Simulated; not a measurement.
Method: DFT PBE, scalar-relativistic, plane waves, PAW. All cells share a 420 eV cutoff and Γ-centred k meshes spaced at most about 0.3 Å⁻¹ (about 0.25 or finer for metals, 2π included). No spin polarisation.

Temperature and zero-point effects are left out.

Question: Which of these relaxed structures of SiP5 is the lowest in energy?
A. Space group P2/m (No. 10), monoclinic, a = 3.538 Å, b = 3.460 Å, c = 7.497 Å, β = 91.8°. Around Si lie 6 P at 2.45–2.47 Å; P on a site of symmetry m has 2 P at 2.30 Å, 2 P at 2.47–2.52 Å and 2 P at 2.67 Å; P on a second site of symmetry m is surrounded by 2 P at 2.30 Å, 1 Si at 2.45 Å and 3 P at 2.61–2.67 Å; P on a site of symmetry 2/m has 4 Si at 2.47 Å and 2 P at 2.52 Å.
B. Space group C2/m (No. 12), monoclinic, a = 10.460 Å, b = 10.173 Å, c = 4.654 Å, β = 96.8°. Si is surrounded by 1 Si at 2.27 Å and 2 P at 2.28 Å; P on a site of symmetry 1 has 3 P at 2.22–2.27 Å; around P on a second site of symmetry 1 lie 2 P at 2.24–2.25 Å and 1 Si at 2.28 Å; P on a site of symmetry m has 3 P at 2.22–2.28 Å.
C. Space group Cm (No. 8), monoclinic, a = 5.975 Å, b = 10.393 Å, c = 3.768 Å, β = 121.9°. Around Si lie 3 P at 2.35–2.40 Å and 3 P at 2.74 Å; P on a site of symmetry 1 is surrounded by 3 P at 2.26–2.32 Å and 3 P at 2.91–2.92 Å; P on a second site of symmetry 1 has 2 P at 2.26–2.32 Å, 1 Si at 2.35 Å and 1 Si at 2.74 Å; around P on a site of symmetry m lie 2 P at 2.27 Å, 1 Si at 2.40 Å, 1 Si at 2.74 Å and 2 P at 2.91 Å.
D. Space group P-31m (No. 162), trigonal, a = 5.849 Å, c = 8.674 Å. Si is surrounded by 3 P at 2.33 Å and 1 Si at 2.70 Å; around P on a site of symmetry 3 lie 3 P at 2.25 Å; P on a site of symmetry m is surrounded by 2 P at 2.25 Å and 1 Si at 2.33 Å.

Answer: C. The next of these, A, lies 37 meV/atom higher. Counting P atoms around Si (those within 1.25 times the shortest such distance or 1.15 times the sum of covalent radii; a plus sign parts nearer from farther groups): C has Si 3+3; A has Si 6; D has Si 3; B has Si 2. C holds P–P nets (shortest 2.26 Å); A holds P–P chains (shortest 2.30 Å); D holds P–P nets (shortest 2.25 Å); B holds Si–Si pairs (shortest 2.27 Å) and P–P chains (shortest 2.22 Å). All come from invented guesses. The lowest form computed isn't among them: it has space group P-3m1 (No. 164), 21.6 Å³/atom and lies 43 meV/atom below the best shown.

For metals, differences of a few meV/atom aren't resolved. Weakly bound directions are ill-defined at this level, which has no dispersion term (P-31m, C2/m), and this can change margins and order among such cells. In Cm, P2/m an odd number of electrons in the primitive cell allows no gap without spin; a larger cell or a magnetic state could open one. Cells relaxed within their symmetry can be saddle points. Some candidate types were left out of the draw beforehand, so a known form may be missing.
